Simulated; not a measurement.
Ru, beta-Sn type: geometry optimisation

Computed with DFT, PBE, plane waves (420 eV) with PAW, scalar-relativistic.

k-point mesh 14×14×10, Fermi-Dirac smearing 0.05 eV, starting moments 1.00 ×2 μB. Cell and atoms relax.

Starting structure:

```
CELL_PARAMETERS angstrom
-2.35335 2.35335 1.28493
2.35335 -2.35335 1.28493
2.35335 2.35335 -1.28493
ATOMIC_POSITIONS crystal
Ru 0.00000 0.00000 0.00000
Ru 0.75000 0.25000 0.50000
```

Problem. What cell does the relaxation end in?

Solution. Cmcm with a = 2.729 Å, b = 8.004 Å, c = 2.706 Å; 14.78 Å³ per atom against 14.23 at the start (3.8 %).

The cell has left the beta-Sn structure type; it ends in Cmcm.

Problem. How much energy does the relaxation gain?

Solution. 682.9 meV per atom.

Path of the relaxation (the plane waves are chosen anew near the end, which can shift the energy a little):

| step | E − E(final) (meV/atom) | V (Å³/atom) | P (GPa) | max force (eV/Å) |
| --- | --- | --- | --- | --- |
| 0 | 682.87 | 14.233 | 22.03 | 0.010 |
| 1 | 609.83 | 15.796 | -5.94 | 0.010 |
| 2 | 598.11 | 15.491 | -1.38 | 0.012 |
| 3 | 591.12 | 15.322 | 1.90 | 0.014 |
| 4 | 581.13 | 15.506 | -0.24 | 0.120 |
| 5 | 538.45 | 15.558 | -3.26 | 0.239 |
| 6 | 448.18 | 15.369 | -3.63 | 0.278 |
| 7 | 313.72 | 15.114 | -3.22 | 0.196 |
| 8 | 184.67 | 14.796 | -0.81 | 0.143 |
| 9 | 83.95 | 14.513 | 1.70 | 0.064 |
| 10 | 57.48 | 14.633 | -3.49 | 0.016 |
| 11 | 52.10 | 14.500 | 0.08 | 0.015 |
| 12 | 52.01 | 14.506 | -0.03 | 0.007 |
| 13 | 52.00 | 14.504 | -0.02 | 0.001 |
| 14 | 9.12 | 14.504 | 4.88 | 0.010 |
| 15 | 0.85 | 14.672 | 1.66 | 0.030 |
| 16 | 0.11 | 14.770 | 0.08 | 0.003 |
| 17 | 0.11 | 14.775 | 0.01 | 0.000 |
| 18 | 0.00 | 14.775 | -0.02 | 0.000 |

The k-point mesh keeps fewer symmetry operations than the starting structure has, so the cell can leave it.

Problem. Which magnetic state does it end in?

Solution. non-magnetic.

Timing: the PBE relaxation behind this (2 atoms in its input) needed 4.5 min of wall time on 2 threads of Intel Xeon Platinum 8488C (Sapphire Rapids), with a peak memory of 0.78 GiB. Launch command: `dft run input.yaml --threads 2 --pin off --max-ram 6144MiB --backend cpu --events-out ev --progress --plain --runs-dir out`. The host was shared with other jobs. The program was a development build.
